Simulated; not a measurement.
# La chain started as a zigzag, moments started antiparallel: period, moment and channels by functional

Aim: how far do the period, the moment and the conductance of the La chain started as a zigzag, moments started antiparallel depend on the functional, the datasets and spin-orbit coupling, and at what cost?

Method: DFT PBE, plane waves, PAW; relaxation of a chain's period, in the first sound run; inputs show where later runs differ.

**1. Starting point**

The cell holds 2 atoms: 2 La. Its edges and angles: a = 9.000 Å, b = 7.500 Å, c = 6.945 Å, α = 90.0°, β = 90.0°, γ = 90.0°. Vacuum lies along a and b. The structure's axis is c.

As a file:

```cif
data_structure
_symmetry_space_group_name_H-M 'P 1'
_symmetry_Int_Tables_number 1
_cell_length_a 9.0000
_cell_length_b 7.5000
_cell_length_c 6.9453
_cell_angle_alpha 90.000
_cell_angle_beta 90.000
_cell_angle_gamma 90.000
_cell_volume 468.81
loop_
_atom_site_label
_atom_site_type_symbol
_atom_site_fract_x
_atom_site_fract_y
_atom_site_fract_z
_atom_site_occupancy
La1 La 0.39742 0.50000 0.00000 1
La2 La 0.60258 0.50000 0.50000 1
```

**2. The relaxed wire, level PBE, functional PBE**

Band widths follow the bond lengths, so the chain is relaxed first. The atoms and the third cell vector are free; the box across stays fixed as vacuum. Moments are seeded so that a magnetic state can form if it lies lower. A Fermi-Dirac smearing is set since the result may be a metal. The pressure printed is a third of the stress's trace over the whole box, vacuum included; only the stress along the axis is relaxed.

File input.yaml:

```yaml
crystal:
  lattice:
    - [9.0, 0.0, 0.0]
    - [0.0, 7.5, 0.0]
    - [0.0, 0.0, 6.9452657654]
  atoms:
    - { symbol: La, position: [0.397420464, 0.5, 0.0], spin: 1.0 }
    - { symbol: La, position: [0.602579536, 0.5, 0.5], spin: -1.0 }
magnetization:
  spin_polarized: true
kpoints:
  mp_grid: { grid: [1, 1, 12] }
scf:
  occupations: { method: fermi_dirac, width: 0.05 }
hamiltonian:
  xc: pbe
relax:
  cell: { fix: [a, b, alpha, beta, gamma] }
  max_steps: 60
```

Run with:

```
$ dft run input.yaml --threads 4 --pin off --max-ram 8192MiB --backend cpu --events-out ev --progress --plain --runs-dir out
```

Numbers of over 12 decimals in the logs are rounded to 6 here.

Log:

```text
Engine: dft, x86_64-unknown-linux-gnu
Pseudopotentials: kind: paw
Pseudopotential: La, paw, valence charge 11, recommended cutoff 420 eV (normal), La.paw
Functional definition: PBE
  parameter kappa = 0.804
  parameter beta = 0.066725
  exchange = pbe_x(kappa = kappa, mu = beta*pi^2/3)
  correlation = pbe_c(beta = beta)
Crystal: 2 atoms, lattice volume = 468.805 Å³
Basis set: ecut = 420 eV, 9177 PW (Γ), exchange–correlation on 128×108×96 points (8 copies of the dense FFT grid, shifted against one another)
Bands: 16, of which v1, the nominal top of the filled ones, is band 11 counted from 1 (10 counted from 0)
Symmetry: 4 space group operations
Space group: Pmm2 (ITA 25), of the structure as read, at distance tolerance 7.8e-5 Å
Magnetic group: BNS 51.293 (UNI 391), of the structure as read, at distance tolerance 7.8e-5 Å
k-points: 7 of 12
Non-local potential: La, projectors of the file, l = 0: 3, l = 1: 2, l = 2: 2, l = 3: 3
PAW form: soft (Blöchl's): semilocal exchange-correlation on the pseudo side does not see the compensation charge
PAW one-centre angular grid: La, 590 points (default); XC on 64 Gauss nodes
Initial density: superposition of atomic densities (neutral atoms: chi_scale 0, normalization atom)
Starting moments: Σ|m| = 2 μB on 2 of 2 sites
Starting magnetic order: antiferromagnet; an inversion exchanges its spin sublattices: spin-degenerate at every k-point
Initial wavefunctions: pseudopotential atomic-orbital guess
Functional: x = pbe(κ = 0.804, μ = 0.219515), c = pbe(β = 0.066725)
SCF iter   1: F=—  HF=-12495.001452 eV  |F-HF|=—  |Δ(HF+E_count)|=         —  Δρ=1.15e-2 (↑1.14e-2 ↓1.15e-2)  dr2=6.81e0  dr2_m=6.08e-2  M=0.000 μB ∫|m|=1.278 μB  β_m=0.30  ethr=3.10e-3  ⟨swp⟩=5.4  Hψ=2640  notcnv=0
Mixer restart at iter 1: flushing history
automatic band count: the SCF goes on with 21 bands, as 16 were too few: the levels above may hold too much charge
preconditioner: auto → LDOS  [metal: Δε(μ)=0.024 eV  Ē_g=0.743 eV  σ=0.050 eV  W_gap=0.12  n_scr=32 (ndim 8)  ℏωp=4.2 eV  f_vac=0.389  D(μ)=27.56/eV (n_scr^D=272)]
spin=Collinear: LDOS preconditioning applied to the charge; magnetization (m = ρ↑ − ρ↓) channel mixes plain (no charge-response kernel on spin).
SCF iter   2: F=—  HF=-12494.506159 eV  |F-HF|=—  |Δ(HF+E_count)|=   4.95e-1  Δρ=6.33e-3 (↑6.33e-3 ↓6.33e-3)  dr2=2.95e0  dr2_m=2.04e-2  M=-0.000 μB ∫|m|=1.098 μB  β_m=0.52  ethr=3.10e-3  ⟨swp⟩=2.0  Hψ=621  notcnv=0
SCF iter   3: F=—  HF=-12494.250717 eV  |F-HF|=—  |Δ(HF+E_count)|=   2.55e-1  Δρ=8.89e-3 (↑8.89e-3 ↓8.71e-3)  dr2=1.83e0  dr2_m=4.33e-2  M=0.006 μB ∫|m|=1.096 μB  β_m=0.46  ethr=3.10e-3  ⟨swp⟩=5.3  Hψ=2684  notcnv=0
automatic band count: the SCF goes on with 31 bands, as 21 were too few: the levels above may hold too much charge
SCF iter   4: F=—  HF=-12494.157121 eV  |F-HF|=—  |Δ(HF+E_count)|=   9.36e-2  Δρ=2.92e-3 (↑2.91e-3 ↓2.92e-3)  dr2=1.14e-1  dr2_m=2.24e-2  M=0.002 μB ∫|m|=0.658 μB  β_m=0.46  ethr=3.10e-3  ⟨swp⟩=2.0  Hψ=612  notcnv=0
SCF iter   5: F=—  HF=-12494.201350 eV  |F-HF|=—  |Δ(HF+E_count)|=         —  Δρ=1.97e-3 (↑1.97e-3 ↓1.93e-3)  dr2=2.91e-2  dr2_m=8.71e-3  M=0.005 μB ∫|m|=0.568 μB  β_m=0.46  ethr=5.18e-4  ⟨swp⟩=2.3  Hψ=758  notcnv=0
Mixer restart at iter 5: flushing history
SCF iter   6: F=—  HF=-12494.250132 eV  |F-HF|=—  |Δ(HF+E_count)|=   4.88e-2  Δρ=1.30e-3 (↑1.30e-3 ↓1.30e-3)  dr2=4.03e-2  dr2_m=1.50e-3  M=0.015 μB ∫|m|=0.588 μB  β_m=0.50  ethr=1.32e-4  ⟨swp⟩=2.0  Hψ=756  notcnv=0
SCF iter   7: F=—  HF=-12494.274569 eV  |F-HF|=—  |Δ(HF+E_count)|=   2.44e-2  Δρ=1.12e-3 (↑1.12e-3 ↓1.09e-3)  dr2=1.53e-2  dr2_m=2.61e-3  M=0.031 μB ∫|m|=0.559 μB  β_m=0.49  ethr=1.32e-4  ⟨swp⟩=2.6  Hψ=644  notcnv=0
SCF iter   8: F=—  HF=-12494.292895 eV  |F-HF|=—  |Δ(HF+E_count)|=   1.83e-2  Δρ=5.85e-4 (↑5.85e-4 ↓4.83e-4)  dr2=4.76e-3  dr2_m=7.77e-4  M=0.148 μB ∫|m|=0.627 μB  β_m=0.66  ethr=6.98e-5  ⟨swp⟩=2.0  Hψ=756  notcnv=0
SCF iter   9: F=—  HF=-12494.307922 eV  |F-HF|=—  |Δ(HF+E_count)|=   1.50e-2  Δρ=1.44e-3 (↑1.44e-3 ↓1.36e-3)  dr2=3.43e-3  dr2_m=8.17e-3  M=0.692 μB ∫|m|=0.979 μB  β_m=0.83  ethr=2.16e-5  ⟨swp⟩=3.0  Hψ=868  notcnv=0  recentre
SCF iter  10: F=—  HF=-12494.315055 eV  |F-HF|=—  |Δ(HF+E_count)|=   7.13e-3  Δρ=1.84e-3 (↑1.84e-3 ↓1.72e-3)  dr2=5.03e-3  dr2_m=1.33e-2  M=0.915 μB ∫|m|=1.134 μB  β_m=0.86  ethr=1.56e-5  ⟨swp⟩=1.0  Hψ=434  notcnv=0
SCF iter  11: F=—  HF=-12494.313360 eV  |F-HF|=—  |Δ(HF+E_count)|=   1.70e-3  Δρ=1.62e-3 (↑1.62e-3 ↓1.54e-3)  dr2=3.01e-3  dr2_m=1.05e-2  M=0.803 μB ∫|m|=1.101 μB  β_m=0.93  ethr=1.56e-5  ⟨swp⟩=1.0  Hψ=434  notcnv=0
SCF iter  12: F=—  HF=-12494.335041 eV  |F-HF|=—  |Δ(HF+E_count)|=   2.17e-2  Δρ=2.44e-3 (↑2.44e-3 ↓2.24e-3)  dr2=2.31e-2  dr2_m=2.15e-2  M=1.242 μB ∫|m|=1.447 μB  β_m=0.24  ethr=1.37e-5  ⟨swp⟩=2.5  Hψ=828  notcnv=0  recentre
SCF iter  13: F=—  HF=-12494.306567 eV  |F-HF|=—  |Δ(HF+E_count)|=   2.85e-2  Δρ=8.74e-4 (↑8.74e-4 ↓8.62e-4)  dr2=1.04e-3  dr2_m=3.14e-3  M=0.361 μB ∫|m|=0.938 μB  β_m=0.51  ethr=1.37e-5  ⟨swp⟩=2.0  Hψ=812  notcnv=0
SCF iter  14: F=-12494.316361 eV  HF=-12494.315179 eV  |F-HF|=1.18e-3  |Δ(HF+E_count)|=   8.61e-3  Δρ=6.43e-4 (↑5.78e-4 ↓6.43e-4)  dr2=4.43e-3  dr2_m=1.21e-3  M=0.053 μB ∫|m|=1.132 μB  β_m=0.35  ethr=4.72e-6  ⟨swp⟩=3.0  Hψ=918  notcnv=0
SCF iter  15: F=-12494.325177 eV  HF=-12494.324904 eV  |F-HF|=2.74e-4  |Δ(HF+E_count)|=   9.72e-3  Δρ=8.94e-4 (↑8.67e-4 ↓8.94e-4)  dr2=7.32e-3  dr2_m=2.68e-3  M=0.155 μB ∫|m|=1.399 μB  β_m=0.73  ethr=4.72e-6  ⟨swp⟩=3.1  Hψ=899  notcnv=0
SCF iter  16: F=-12494.334191 eV  HF=-12494.328944 eV  |F-HF|=5.25e-3  |Δ(HF+E_count)|=   4.04e-3  Δρ=1.20e-3 (↑1.10e-3 ↓1.20e-3)  dr2=4.03e-3  dr2_m=4.92e-3  M=0.320 μB ∫|m|=1.417 μB  β_m=0.87  ethr=4.72e-6  ⟨swp⟩=2.0  Hψ=872  notcnv=0
SCF iter  17: F=-12494.356220 eV  HF=-12494.346730 eV  |F-HF|=9.49e-3  |Δ(HF+E_count)|=   1.78e-2  Δρ=1.73e-3 (↑1.73e-3 ↓1.36e-3)  dr2=6.69e-3  dr2_m=9.46e-3  M=0.612 μB ∫|m|=1.757 μB  β_m=0.93  ethr=4.72e-6  ⟨swp⟩=3.1  Hψ=917  notcnv=0
SCF iter  18: F=-12494.351774 eV  HF=-12494.340664 eV  |F-HF|=1.11e-2  |Δ(HF+E_count)|=   6.07e-3  Δρ=1.48e-3 (↑1.48e-3 ↓1.44e-3)  dr2=1.56e-3  dr2_m=8.81e-3  M=0.459 μB ∫|m|=1.772 μB  β_m=0.89  ethr=4.72e-6  ⟨swp⟩=2.0  Hψ=855  notcnv=0
SCF iter  19: F=-12494.343817 eV  HF=-12494.333412 eV  |F-HF|=1.04e-2  |Δ(HF+E_count)|=   7.25e-3  Δρ=1.25e-3 (↑1.21e-3 ↓1.25e-3)  dr2=2.16e-4  dr2_m=6.48e-3  M=0.359 μB ∫|m|=1.458 μB  β_m=0.96  ethr=4.72e-6  ⟨swp⟩=3.1  Hψ=978  notcnv=0  recentre
[...]
relax step   4: F+E_penalty+E_count = -12495.58519605 eV  Δ(F+E_penalty+E_count) = -2.661e-1 eV  max|allowed force component| = 5.309e-1 eV/Å  Δτ_max = 0.1950 Å  P = -0.807 GPa  Ω = 413.948 Å³  energy of the carried Pulay correction = +1.817e-4 eV  fix = [a, b, alpha, beta, gamma]  reactions: a -0.424, b -0.498 GPa  (28 SCF iters, dr2 threshold 2.00e-7 eV, accepted)
[...]
relax step   5: F+E_penalty+E_count = -12495.82926396 eV  Δ(F+E_penalty+E_count) = -2.441e-1 eV  max|allowed force component| = 1.549e-1 eV/Å  Δτ_max = 0.1950 Å  P = -0.468 GPa  Ω = 399.976 Å³  energy of the carried Pulay correction = +2.317e-4 eV  fix = [a, b, alpha, beta, gamma]  reactions: a -0.237, b -0.558 GPa  (13 SCF iters, dr2 threshold 2.00e-7 eV, accepted)
[...]
relax step   6: F+E_penalty+E_count = -12495.84373033 eV  Δ(F+E_penalty+E_count) = -1.447e-2 eV  max|allowed force component| = 1.348e-1 eV/Å  Δτ_max = 0.0549 Å  P = -0.139 GPa  Ω = 386.983 Å³  energy of the carried Pulay correction = +2.796e-4 eV  fix = [a, b, alpha, beta, gamma]  reactions: a -0.184, b -0.584 GPa  (10 SCF iters, dr2 threshold 2.00e-7 eV, accepted)
[...]
relax step   7: F+E_penalty+E_count = -12495.85187945 eV  Δ(F+E_penalty+E_count) = -8.149e-3 eV  max|allowed force component| = 1.608e-2 eV/Å  Δτ_max = 0.0393 Å  P = -0.267 GPa  Ω = 390.385 Å³  energy of the carried Pulay correction = +2.670e-4 eV  fix = [a, b, alpha, beta, gamma]  reactions: a -0.210, b -0.571 GPa  (12 SCF iters, dr2 threshold 2.00e-7 eV, accepted)
[...]
relax step   8: F+E_penalty+E_count = -12495.85196633 eV  Δ(F+E_penalty+E_count) = -8.688e-5 eV  max|allowed force component| = 1.393e-3 eV/Å  Δτ_max = 0.0064 Å  P = -0.261 GPa  Ω = 390.489 Å³  energy of the carried Pulay correction = +2.666e-4 eV  fix = [a, b, alpha, beta, gamma]  reactions: a -0.206, b -0.572 GPa  (9 SCF iters, dr2 threshold 1.62e-8 eV, accepted)
Basis set: ecut = 420 eV, 7625 PW (Γ), exchange–correlation on 128×108×80 points (8 copies of the dense FFT grid, shifted against one another)
Initial wavefunctions: pseudopotential atomic-orbital guess (no wavefunctions were taken with the density)
iter 1 solved again at ethr=4.59e-7 eV; its pass at ethr=3.10e-3 eV (dr2=1.01e-4 eV) is discarded
SCF iter   1: F=—  HF=-12495.851424 eV  |F-HF|=—  |Δ(HF+E_count)|=         —  Δρ=1.98e-5 (↑1.98e-5 ↓1.98e-5)  dr2=7.87e-7  dr2_m=1.81e-11  M=-0.000 μB ∫|m|=0.000 μB  β_m=0.65  ethr=4.59e-7  ⟨swp⟩=3.4  Hψ=2956  notcnv=0
preconditioner: auto → LDOS  [metal: Δε(μ)=0.066 eV  Ē_g=1.988 eV  σ=0.050 eV  W_gap=0.31  n_scr=10 (ndim 8)  ℏωp=4.6 eV  f_vac=0.465  D(μ)=4.50/eV (n_scr^D=20)]
spin=Collinear: LDOS preconditioning applied to the charge; magnetization (m = ρ↑ − ρ↓) channel mixes plain (no charge-response kernel on spin).
SCF iter   2: F=—  HF=-12495.851388 eV  |F-HF|=—  |Δ(HF+E_count)|=   3.59e-5  Δρ=7.14e-6 (↑7.14e-6 ↓7.14e-6)  dr2=1.87e-7  dr2_m=1.17e-11  M=-0.000 μB ∫|m|=0.000 μB  β_m=0.57  ethr=3.58e-9  ⟨swp⟩=2.1  Hψ=576  notcnv=0
SCF iter   3: F=—  HF=-12495.851389 eV  |F-HF|=—  |Δ(HF+E_count)|=   5.99e-7  Δρ=1.87e-6 (↑1.87e-6 ↓1.87e-6)  dr2=2.25e-8  dr2_m=7.17e-12  M=-0.000 μB ∫|m|=0.000 μB  β_m=0.70  ethr=8.48e-10  ⟨swp⟩=2.6  Hψ=592  notcnv=0
SCF iter   4: F=—  HF=-12495.851389 eV  |F-HF|=—  |Δ(HF+E_count)|=   4.91e-8  Δρ=2.35e-7 (↑2.35e-7 ↓2.34e-7)  dr2=7.32e-10  dr2_m=3.59e-12  M=0.000 μB ∫|m|=0.000 μB  β_m=0.74  ethr=1.02e-10  ⟨swp⟩=2.4  Hψ=570  notcnv=0
SCF iter   5: F=—  HF=-12495.851389 eV  |F-HF|=—  |Δ(HF+E_count)|=   8.16e-9  Δρ=9.61e-8 (↑9.43e-8 ↓9.61e-8)  dr2=1.45e-10  dr2_m=2.14e-12  M=0.000 μB ∫|m|=0.000 μB  β_m=0.78  ethr=3.33e-12  ⟨swp⟩=2.0  Hψ=586  notcnv=0
SCF iter   6: F=—  HF=-12495.851389 eV  |F-HF|=—  |Δ(HF+E_count)|=  1.73e-10  Δρ=3.60e-8 (↑3.60e-8 ↓3.35e-8)  dr2=2.50e-11  dr2_m=1.07e-12  M=0.000 μB ∫|m|=0.000 μB  β_m=0.83  ethr=1.00e-12  ⟨swp⟩=3.0  Hψ=637  notcnv=0
SCF iter   7: F=-12495.851389 eV  HF=-12495.851389 eV  |F-HF|=3.64e-12  |Δ(HF+E_count)|=  3.27e-11  Δρ=1.92e-8 (↑1.52e-8 ↓1.92e-8)  dr2=5.36e-12  dr2_m=4.90e-13  M=0.000 μB ∫|m|=0.000 μB  ethr=1.00e-12  ⟨swp⟩=4.7  Hψ=1420  notcnv=0
the starting moments were not kept: the SCF closed with an absolute magnetisation of 1.1e-5 μB, where they sum to 2 μB in size (2 sites). That is at most 0.1 of that sum. Measured as dr2_m measures the in/out step, that magnetisation stands 2.9e-12 eV from none, at or under the dr2_threshold of 2.0e-11 eV: it is no larger than a step whose dr2_m would equal this threshold.
SCF 9 converged in 7 iterations: F = -12495.851389 eV  dr2 = 5.36e-12
relax step   9: F+E_penalty+E_count = -12495.85138859 eV  Δ(F+E_penalty+E_count) = +5.777e-4 eV  max|allowed force component| = 1.488e-3 eV/Å  Δτ_max = 0.0000 Å  P = -0.260 GPa  Ω = 390.489 Å³  fix = [a, b, alpha, beta, gamma]  reactions: a -0.205, b -0.571 GPa  stress off target by 4.47e-3 GPa on what of the cell is left free  SCF on the basis re-selected at this cell (its energy is not comparable with the rows above)  (7 SCF iters)
basis re-selected at this cell: Δ(F+E_penalty+E_count) = +5.777e-4 eV, ΔP = +0.001 GPa vs the last step (what re-selecting the basis moved, of the pressure what is left beyond the Pulay correction that the steps carried, after the strain that the cell walked since its last selection, with what the two solves' SCF thresholds leave and, on support functions, any second-order correction that the steps lacked; it is no measure of the basis error at this ecutwfc). The dense FFT grid was sized anew with the basis: this SCF ran on 64×54×40 points, the steps before it on 64×54×48, so part of this shift can come from that change (see relax.cell in the input reference). [rest of the remark cut]
SCF converged after 7 iterations
Magnetization: 0.0000 μB (11.0000 up, 11.0000 down)
Absolute magnetization: 0.0000 μB (∫|ρ↑−ρ↓|, with the PAW one-centre terms)
Spin contamination: 0.0000 ħ² per cell (⟨S²⟩ above its minimum at these occupations)
Per-site moments (μB) at R_I (Å): [(1.9484413036739137e-7, 1.208713), (-1.9175428682693615e-7, 1.208713)]
Free energy (F): -12495.851389 eV
Harris-Foulkes:  -12495.851389 eV  (|F-HF|=3.64e-12)
Internal energy: -12495.814885 eV  (E = F + TS)
E sigma→0 (E₀):  -12495.833137 eV
Entropy (-TS):   -0.036503 eV (-18.252 meV/atom)
Fermi energy:    -0.281832 eV
--- Per-component energies (eV) ---
  E_band       = -345.918037
  E_kinetic    = 388.764494
  E_local      = -2501.919848  (includes V_loc(G=0)·N_el)
  E_nonlocal   = 190.231094
  E_hartree    = 996.990373
  E_xc         = -275.870069
  E_vxc        = -291.401584  (∫ρ·V_xc dr)
  E_paw        = -10832.294195  (= ΣΔE_a)
  E_vpaw       = -125.573033  (= ΣTr[D̂ρ^β])
  E_aug_tail   = -0.000000  (compensation charges beyond the density's cutoff)
  E_ewald      = -461.716735
  E_smearing   = -0.036503  (= −TS)
  E_closure    = 0.000000  (closes the sum)
  Σ components = -12495.851389   (vs F -12495.851389, Δ=0.00e0)
--- Forces (eV/Å), atoms counted from 1 ---
  atom   1  La    -0.00148711     0.00000000     0.00000000
  atom   2  La     0.00148843     0.00000000     0.00000000
  max |Σ_I F_I| component: 1.32e-6 eV/Å
--- Stress (GPa, compression-positive) ---
       -0.205231       0.000000       0.000000
        0.000000      -0.571020       0.000000
        0.000000       0.000000      -0.004469
  P = ⅓ Tr σ = -0.2602 GPa (-2.602 kbar)
--- Relaxed structure (8 steps of the walk, 8 accepted, 1 SCFs on fresh bases) ---
  F+E_penalty+E_count = -12495.85138859 eV   max|allowed force component| = 1.488e-3 eV/Å   (the final SCF, on the basis selected at the relaxed cell)
  cell:  # Å, volume = 390.4893 Å³
    - [9.0, 0.0, 0.0]
    - [0.0, 7.5, 0.0]
    - [0.0, 0.0, 5.785027]
  atoms:
    - { symbol: La, position: [0.473971, 0.5, 0.0] }
    - { symbol: La, position: [0.526029, 0.5, 0.5] }
```

It took 3.7 min on 4 threads of Intel Xeon Platinum 8375C at 2.90GHz (Ice Lake), shared host; peak memory 0.92 GiB.

Relaxation path:

| step | energy less that of the first step (eV) | largest force component (eV/Å) | pressure (GPa) | volume (Å³) |
| --- | --- | --- | --- | --- |
| 1 | 0.0000 | 0.6244 | -1.01 | 468.81 |
| 2 | -0.2489 | 0.5659 | -0.95 | 455.22 |
| 3 | -0.6357 | 0.3710 | -0.74 | 434.30 |
| 4 | -0.9018 | 0.5309 | -0.81 | 413.95 |
| 5 | -1.1459 | 0.1549 | -0.47 | 399.98 |
| 6 | -1.1603 | 0.1348 | -0.14 | 386.98 |
| 7 | -1.1685 | 0.0161 | -0.27 | 390.38 |
| 8 | -1.1686 | 0.0014 | -0.26 | 390.49 |
| 9* | -1.1680 | 0.0015 | -0.26 | 390.49 |

Relaxation steps marked * repeat the geometry before them on a plane-wave basis chosen anew for their cell, so energy and pressure can jump there.

Forces are held to the 4 operations that the run works with; a distortion that breaks them can't arise in this run.

| cell as run | before | after | change |
| --- | --- | --- | --- |
| c (Å) | 6.945 | 5.785 | -16.7 % |

The atoms that moved most (Å, along periodic axes as changes of fractional coordinates times the final cell, across vacuum about the mean position):

```csv
atom,dx,dy,dz,length
La1,0.689,0.000,0.000,0.689
La2,-0.689,0.000,0.000,0.689
```

Final coordinates:

```xyz
2
Lattice="9.0000 0.0000 0.0000 0.0000 7.5000 0.0000 0.0000 0.0000 5.7850" Properties=species:S:1:pos:R:3
La    4.2657    3.7500    0.0000
La    4.7343    3.7500    2.8925
```

This step gave:

```
energy at zero smearing    : -12495.8331 eV
cell length along the wire : 5.785 Å
```

The cell's length comes to 5.785 Å with no moment. That is -17 % against the start, more than a small adjustment.

[end of part 1 of 5]

[Logs are printed without paths, hosts, clocks, repeated set-up lines and the standing remarks that a program may print on its own settings, such as how far it seeks lower states.]

[Hosts, paths, dates, database ids (printed as entryN), source tags and the programs' standing remarks are cut or masked in the printed files.]
